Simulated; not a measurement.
**YbSe: relaxation of cell and atoms**

Level of theory: DFT, PBE, PAW with the program's default frozen-core files, scalar-relativistic.

Command: `dft run input.yaml --threads 1 --pin off --max-ram 2048MiB --backend cpu --events-out ev --progress --plain --runs-dir out` The run took 31 s on 1 thread of Intel(R) Xeon(R) Platinum 8259CL CPU @ 2.50GHz (Skylake/Cascade Lake), on a shared host, peak memory 0.66 GiB.

```yaml
crystal:
  lattice:
    - [0.0, 2.8265846773, 2.8265846773]
    - [2.8265846773, 0.0, 2.8265846773]
    - [2.8265846773, 2.8265846773, 0.0]
  atoms:
    - { symbol: Yb, position: [0.0, 0.0, 0.0] }
    - { symbol: Se, position: [0.5, 0.5, 0.5] }
kpoints:
  mp_grid: { grid: [13, 13, 13] }
scf:
  occupations: { method: fermi_dirac, width: 0.08 }
hamiltonian:
  xc: pbe
  pseudopotentials: { kind: paw }
output:
  forces: true
  stress: true
  write_density: true
  write_potential: true
  elf: true
  volumetric_format: npy
relax:
  f_tol: 0.005
  max_steps: 80
  cell: {}
```

Where the f shell is localised, expect the real compound to differ from this run without U.

Spin–orbit coupling is left out, though it moves levels of the heavy atoms by tenths of an eV or more.

The cell is built from the rocksalt type as a first guess.

The cutoff is 420 eV; energies and pressures of the walk include the program's estimate of the Pulay term.

Each frame lists the cell vectors (Å), then Cartesian positions (Å); symmetry keeps all forces zero. Free energies count from the first step, -19267.8823 eV.

The walk took 5 evaluations in all; steps that aren't listed are left out.

Step 1: E = 0.0 meV, P = 6.73 GPa

```
cell 0.0000 2.8266 2.8266 2.8266 0.0000 2.8266 2.8266 2.8266 0.0000
Yb    0.0000    0.0000    0.0000
Se    2.8266    2.8266    2.8266
```

Step 2:

```
cell 0.0000 2.9652 2.9652 2.9652 0.0000 2.9652 2.9652 2.9652 0.0000
Yb    0.0000    0.0000    0.0000
Se    2.9652    2.9652    2.9652
```

Step 3: E = -94.1 meV, P = -0.33 GPa

```
cell 0.0000 2.9335 2.9335 2.9335 0.0000 2.9335 2.9335 2.9335 0.0000
Yb    0.0000    0.0000    0.0000
Se    2.9335    2.9335    2.9335
```

Problem. Give the energy, pressure of step 2.

Solution. E = -82.5 meV, P = -1.81 GPa
```
Yb    0.0000    0.0000    0.0000
Se    2.9652    2.9652    2.9652
```

Problem. How does the relaxation end?

Solution. It converges, with a = 5.853 Å, b = 5.853 Å, c = 5.853 Å, α = 90.00°, β = 90.00°, γ = 90.00° (conventional cell, space group Fm-3m). The last solve (on a basis chosen afresh for the final cell, so its energy is not quite comparable) gives E = -95.7 meV, P = 0.04 GPa:
```
cell 0.0000 2.9267 2.9267 2.9267 0.0000 2.9267 2.9267 2.9267 0.0000
Yb    0.0000    0.0000    0.0000
Se    2.9267    2.9267    2.9267
```
